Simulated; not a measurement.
Method: DFT PBE, scalar-relativistic, plane waves, PAW. Settings: cutoff 420 eV, Γ-centred meshes spaced at most about 0.3 Å⁻¹, and about 0.25 Å⁻¹ or finer for metals (2π included), Gaussian smearing. Spin is collinear in cells that carry moments; the others ran without spin or lost their moments.

All energies are static (0 K, no zero-point motion).

**Question.** Order these relaxed structures of TiSnTe3 by energy, lowest first, with the energy over the lowest of them.
A.
(parallel moments up to 1.0 μB)
```
Ti Sn Te
1.0
     4.21076    0.00000    0.00000
     0.00000    4.21076    0.00000
     0.00000    0.00000   11.45483
Ti Sn Te
1 1 3
Cartesian
  0.0000 0.0000 0.0000
  0.0000 0.0000 5.7274
  0.0000 0.0000 8.9222
  0.0000 0.0000 2.5327
  2.1054 2.1054 5.7274
```

B.
(parallel moments up to 1.3 μB)
```
Ti Sn Te
1.0
     5.52185    0.00000    0.00000
     0.00000    5.52185    0.00000
     0.00000    0.00000    6.74988
Ti Sn Te
1 1 3
Direct
  0.50000 0.50000 0.64473
  0.00000 0.00000 0.87511
  0.00000 0.50000 0.67365
  0.50000 0.00000 0.67365
  0.00000 0.00000 0.27737
```

C.
(no moments)
```
Ti Sn Te
1.0
     5.37659    0.00000    0.00000
     0.00000    5.37659    0.00000
     0.00000    0.00000    5.37659
Ti Sn Te
1 1 3
Direct
  0.50000 0.50000 0.50000
  0.00000 0.00000 0.00000
  0.50000 0.50000 0.00000
  0.00000 0.50000 0.50000
  0.50000 0.00000 0.50000
```

**Answer.** C (0 meV/atom), B (202 meV/atom), A (463 meV/atom). Forms: C cubic perovskite type, Pm-3m; B P4mm; A P4/mmm. Counting Te atoms around Sn and Ti (those within 1.25 times the shortest such distance or 1.15 times the sum of covalent radii, 1.27 where that leaves under three; a plus sign parts nearer from farther groups; the shortest distance is added where it exceeds 1.18 times the sum of covalent radii): C has Ti 6, Sn 12 from 3.8 Å; B has Ti 4, Sn 1+4; A has Ti 2, Sn 6. All come from invented guesses.

Weakly bound directions are ill-defined at this level, which has no dispersion term (P4mm), and this can change margins and order among such cells. Spin–orbit coupling, which can matter for Te, is left out. Another magnetic order may lie lower. Cells relaxed within their symmetry can be saddle points. Some candidate types were left out of the draw beforehand, so a known form may be missing.
